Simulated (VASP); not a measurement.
# NaH: density of states

NaH, Pm-3m (no. 221), 2 atoms in the cell. SCAN; PAW potentials Na_pv, H (PBE set).

What the run is for: density of states.

## Input

INCAR:
```
METAGGA = SCAN ; ISMEAR = -5
LWAVE = F ; LCHARG = F
NBANDS = 20 ; PREC = Accurate
LASPH = T ; LREAL = F
ALGO = Normal ; EDIFF = 1E-6
NELM = 120 ; GGA_COMPAT = F
ENCUT = 520 ; EFERMI = MIDGAP
LMIXTAU = T ; NEDOS = 4001
LORBIT = 11
```

KPOINTS:
```
Automatic mesh
0
Gamma
  27 27 27
  0 0 0
```

POSCAR:
```
NaH
1.0
    2.9551240000      0.0000000000      0.0000000000
    0.0000000000      2.9551240000      0.0000000000
    0.0000000000      0.0000000000      2.9551240000
Na H
1 1
Direct
    0.0000000000      0.0000000000      0.0000000000
    0.5000000000      0.5000000000      0.5000000000
```

Commands:
```
cat potpaw_PBE.64/Na_pv/POTCAR potpaw_PBE.64/H/POTCAR > POTCAR
mpirun -np 1 vasp_std > vasp.out
```

## Result

- Gap on the mesh (eV): 1.593
- Fermi level (eV): 1.798

VASP 6.6.1 took 280 s on 1 core (Intel Xeon 6975P-C (Granite Rapids)), a shared host.
